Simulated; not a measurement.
Settings compared: SrLi₂SnSe₄

input.yaml:

```yaml
crystal:
  lattice:
    - [-3.491388, 3.491388, 4.151495]
    - [3.491388, -3.491388, 4.151495]
    - [3.491388, 3.491388, -4.151495]
  atoms:
    - { symbol: Sn, position: [0.0, 0.0, 0.0] }
    - { symbol: Sr, position: [0.5, 0.5, 0.0] }
    - { symbol: Li, position: [0.25, 0.75, 0.5] }
    - { symbol: Li, position: [0.75, 0.25, 0.5] }
    - { symbol: Se, position: [0.03526, 0.03526, 0.4132] }
    - { symbol: Se, position: [0.96474, 0.37794, 0.0] }
    - { symbol: Se, position: [0.62206, 0.62206, 0.5868] }
    - { symbol: Se, position: [0.37794, 0.96474, 0.0] }
  symmetry: { tolerance: 0.0003 }
kpoints:
  mp_grid: { grid: [4, 4, 4], shift: [0, 0, 0] }
magnetization:
  spin_polarized: false
scf:
  occupations: { method: fermi_dirac }
hamiltonian:
  pseudopotentials: { kind: paw }
  xc: r2scan
basis:
  ecutwfc: 500
output:
  forces: true
  stress: true
  eigenvalues: true
```

Launch command:

```bash
dft run input.yaml --threads 1 --pin off --max-ram 2560MiB --backend cpu --events-out ev --progress --plain --runs-dir out
```

Origin of the cell: a known structure type with other elements, at an estimated volume, so it need not be a known compound.

The smearing width isn't typed, so it takes its default of 0.1 eV.

Output of this run (shortened):

```
SCF iter   1: F=—  HF=-31926.998590 eV  Δρ=4.37e-3  dr2=4.86e-2  dr2_τ=2.74e-2
SCF iter   2: F=—  HF=-31927.096443 eV  Δρ=2.17e-3  dr2=1.02e-2  dr2_τ=4.71e-4  defer=39
SCF iter   3: F=—  HF=-31927.096921 eV  Δρ=7.84e-4  dr2=1.24e-3  dr2_τ=4.47e-5  defer=26
SCF iter   4: F=—  HF=-31927.097117 eV  Δρ=2.11e-4  dr2=7.45e-5  dr2_τ=2.61e-6  defer=26
SCF iter   5: F=—  HF=-31927.097088 eV  Δρ=3.06e-5  dr2=2.32e-6  dr2_τ=4.41e-7  defer=26
SCF iter   6: F=—  HF=-31927.097089 eV  Δρ=7.41e-6  dr2=1.67e-7  dr2_τ=4.25e-9  defer=26
SCF iter   7: F=-31927.097089 eV  HF=-31927.097089 eV  Δρ=1.68e-6  dr2=1.31e-8  dr2_τ=2.93e-10
SCF 1 converged in 7 iterations: F = -31927.097089 eV  dr2 = 1.31e-8
SCF converged after 7 iterations
Free energy (F): -31927.097089 eV
Harris-Foulkes:  -31927.097089 eV  (|F-HF|=4.70e-9)
Internal energy: -31927.097087 eV  (E = F + TS)
E sigma→0 (E₀):  -31927.097088 eV
Entropy (-TS):   -0.000002 eV (-0.000 meV/atom)
Fermi energy:    6.957584 eV
--- Per-component energies (eV) ---
  E_band       = -2070.981694
  E_kinetic    = 955.722964
  E_local      = -13032.174788  (includes V_loc(G=0)·N_el)
  E_nonlocal   = -2280.561262
  E_hartree    = 6300.149052
  E_xc         = -954.904380
  E_vxc        = -738.308467  (∫ρ·V_xc dr)
  E_paw        = -14622.077059  (= ΣΔE_a)
  E_vpaw       = 385.478759  (= ΣTr[D̂ρ^β])
  E_aug_tail   = -0.001040  (compensation charges beyond the density's cutoff)
  E_vtau       = 38.562332  (kinetic-family band-sum trace: ∫τ·v_τ [+ j·A + Jᵃ·Aᵃ] dr)
  E_ewald      = -8286.780778
  E_core_change = -6.469798  (= ΣΔE_core)
  E_smearing   = -0.000002  (= −TS)
  Σ components = -31927.097089   (vs F -31927.097089, Δ=0.00e0)
--- Forces (eV/Å), atoms counted from 1 ---
  atom   1  Sn     0.000000     0.000000    -0.000000
[… 2 lines left out …]
  atom   4  Li     0.000000     0.000000     0.000000
  atom   5  Se     0.254732     0.254732    -0.252552
  atom   6  Se     0.254732    -0.254732     0.252552
  atom   7  Se    -0.254732    -0.254732    -0.252552
  atom   8  Se    -0.254732     0.254732     0.252552
  max |Σ_I F_I| component: 1.11e-16 eV/Å
--- Stress (GPa, compression-positive) ---
        1.503549       0.000000       0.000000
       -0.000000       1.503549      -0.000000
        0.000000      -0.000000       1.242270
  P = ⅓ Tr σ = 1.4165 GPa (14.165 kbar)
```

The same input was run again with these changes:

1. `scf.mixing.preconditioner` default → kerker_dos; `kpoints.mp_grid.shift` [0, 0, 0] → [0.5, 0.5, 0.5]
2. `scf.mixing.algorithm` default → broyden; `scf.mixing.beta` default → 0.3; `basis.ecutwfc` 500 → "350 eV"
3. `basis.ecutrho_ratio` default → 6; `scf.lower_state_search` default → standard; `scf.algorithm` default → direct_min
4. `kpoints.mp_grid.grid` [4, 4, 4] → [4, 3, 5]; `scf.max_iter` default → 100

```csv
run,end,SCF iterations,P (GPa),max force component (eV/Å),moment (μB),ΔE(σ→0) (meV/atom)
base,converged,7,1.42,0.255,–,0
1,converged,7,1.42,0.254,–,0.01
2,converged,9,1.44,0.259,–,2.80
3,converged,6,1.42,0.255,–,-0.01
4,converged,7,1.42,0.255,–,0.11
```

Energies are compared only where functional, datasets, charge and starting cell are the same.

Run 2: the cutoff lies below the datasets' advice.
Run 4: the k mesh keeps only part of the crystal's symmetry.

The base run took 22 s of wall time on 1 CPU thread(s) of a shared host, from the program's own first density.
